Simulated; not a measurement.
Fe15: energy along a path

Start: a periodic cell, 15 atoms in all, neutral.

```
CELL_PARAMETERS angstrom
5.66000 0.00000 0.00000
0.00000 5.66000 0.00000
0.00000 0.00000 5.66000
ATOMIC_POSITIONS crystal
Fe 0.24419 0.24419 0.24419
Fe 0.00000 0.00000 0.50000
Fe 0.00000 0.50000 0.00000
Fe 0.00000 0.50000 0.50000
Fe 0.24419 0.24419 0.75581
Fe 0.24419 0.75581 0.24419
Fe 0.24419 0.75581 0.75581
Fe 0.50000 0.00000 0.00000
Fe 0.50000 0.00000 0.50000
Fe 0.50000 0.50000 0.00000
Fe 0.50000 0.50000 0.50000
Fe 0.75581 0.24419 0.24419
Fe 0.75581 0.24419 0.75581
Fe 0.75581 0.75581 0.24419
Fe 0.75581 0.75581 0.75581
```

End state: Cartesian moves from the start, atoms numbered as listed:

```tsv
atom	Δx (Å)	Δy (Å)	Δz (Å)	length (Å)
Fe1	-1.349	-1.349	-1.349	2.34
Fe2	0.033	0.033	-0.033	0.06
Fe3	0.033	-0.033	0.033	0.06
Fe4	0.033	-0.033	-0.033	0.06
Fe5	0.033	0.033	-0.033	0.06
Fe6	0.033	-0.033	0.033	0.06
Fe7	0.033	-0.033	-0.033	0.06
Fe8	-0.033	0.033	0.033	0.06
Fe9	-0.033	0.033	-0.033	0.06
Fe10	-0.033	-0.033	0.033	0.06
Fe11	-0.033	-0.033	-0.033	0.06
Fe12	-0.033	0.033	0.033	0.06
Fe13	-0.033	0.033	-0.033	0.06
Fe14	-0.033	-0.033	0.033	0.06
Fe15	-0.033	-0.033	-0.033	0.06
```

DFT; PBE; JTH PAW at 450 eV; k mesh 3×3×3; Fermi–Dirac smearing of 0.1 eV; collinear spin. Climbing-image nudged elastic band, 5 inner images, first path by default.

Caveats: coarse k mesh; moments end on one start, may not be the lowest state; ends typed, not relaxed.

(1) Give the forward barrier and the energies along the path.

Results:

(1) The barrier is 0.69 eV. Both ends have the same energy. Images (eV): 0.00, 0.26, 0.62, 0.69, 0.62, 0.26, 0.00. The top image is a first-order saddle.

Time of the run (`dft run input.yaml --threads 8`) on 8 threads of a server CPU (model not recorded), shared host: about 28 min of wall time (6.4 cores busy on average), 4.6 GiB of host memory.
